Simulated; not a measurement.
**All-electron card of Na2Se**

```
CELL_PARAMETERS angstrom
0.00000 3.42421 3.42421
3.42421 0.00000 3.42421
3.42421 3.42421 0.00000
ATOMIC_POSITIONS crystal
Se 0.00000 0.00000 0.00000
Na 0.25000 0.25000 0.25000
Na 0.75000 0.75000 0.75000
```

Atoms are numbered in the order listed.

The conventional cell has a = 6.848 Å, b = 6.848 Å, c = 6.848 Å, α = 90.00°, β = 90.00°, γ = 90.00°. Around Se (atom 1) lie 8 Na at 2.97 Å. Around Na (atom 2) lie 4 Se at 2.97 Å.

The cell was built from the fluorite type and relaxed in the same program, and has space group Fm-3m; it needn't be a known or the stable phase.

All numbers are computed: DFT, PBE, all-electron LAPW, scalar-relativistic; DFT, PBE, PAW with the program's default frozen-core files, scalar-relativistic.

For LAPW: a Γ-centred 11×11×11 k mesh, Fermi–Dirac smearing of 0.05 eV, basis error target 0.5 meV/atom, no spin polarisation. PAW takes a cutoff of 420 eV at this cell. The runs share mesh, smearing and spin set-up. Values come from LAPW unless marked.

| Item | Value |
| --- | --- |
| Band gap | 2.01 eV, direct at Γ |
| Löwdin charges (with 0.08 e of the cell spilling out of the atomic basis, so their sizes and signs hang on that basis) | Se1 -1.15, Na2 0.62 e |
| Bader charges (from the PAW run) | Se1 -1.61, Na2 +0.80 e |
| Volume per atom | 180.6 bohr³ |
| Pressure at this cell | 0.2 kbar |

Timing: of two timed runs behind this (inputs of 3 atoms), the shorter needed 17 s of wall time and the longer 28 s, on one thread (processor not recorded). The program was a development build.
